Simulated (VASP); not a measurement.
SnS: single point with PBEsol

SnS:

```
Sn S
1.0
     0.00000    2.90357    2.90357
     2.90357    0.00000    2.90357
     2.90357    2.90357    0.00000
Sn S
1 1
Direct
  0.00000 0.00000 0.00000
  0.50000 0.50000 0.50000
```

The cell was built by a generator and needn't be a form met in nature.

```json
{"Program": "VASP 6.6.1", "Task": "single point", "Functional": "PBEsol", "Potentials or basis": "VASP PAW PBE potentials, release 64 (Sn_d, S)", "Cutoff": "520 eV", "k mesh": "6 × 6 × 6", "Occupations": "methfessel-paxton, width 0.2 eV", "Spin": "no spin polarisation", "Dipole correction": "no", "Further INCAR settings": "ALGO = Normal; EDIFF = 1e-07; NBANDS = 17"}
```

The pressure is -2.4 GPa and the band gap on the k mesh is 0.69 eV, direct.

Levels at points of the mesh, in eV from the valence-band top:
| k point | band 6 | band 7 | band 8 | band 9 | band 10 | band 11 | band 12 | band 13 | band 14 | band 15 |
| --- | --- | --- | --- | --- | --- | --- | --- | --- | --- | --- |
| (0.00, 0.00, 0.00) | -13.92 | -4.79 | -2.51 | -2.51 | -2.51 | 4.84 | 4.84 | 4.84 | 5.97 | 5.97 |
| (0.50, 0.00, 0.00) | -12.80 | -8.21 | -2.29 | -2.29 | 0.00 | 0.69 | 1.48 | 1.48 | 8.24 | 10.15 |
| (0.50, 0.50, 0.00) | -12.46 | -5.81 | -5.80 | -3.91 | -3.91 | 2.99 | 5.48 | 5.48 | 5.54 | 10.40 |

Wall time 14 s on 1 thread of Intel(R) Xeon(R) Platinum 8259CL CPU @ 2.50GHz (Skylake/Cascade Lake), on a shared host, peak memory 0.17 GiB.

Caveat: the PAW data sets were made with another functional, which shifts forces and pressure a little; spin-orbit coupling is left out, which moves the levels of the heavy elements. A k mesh can miss the band edges.
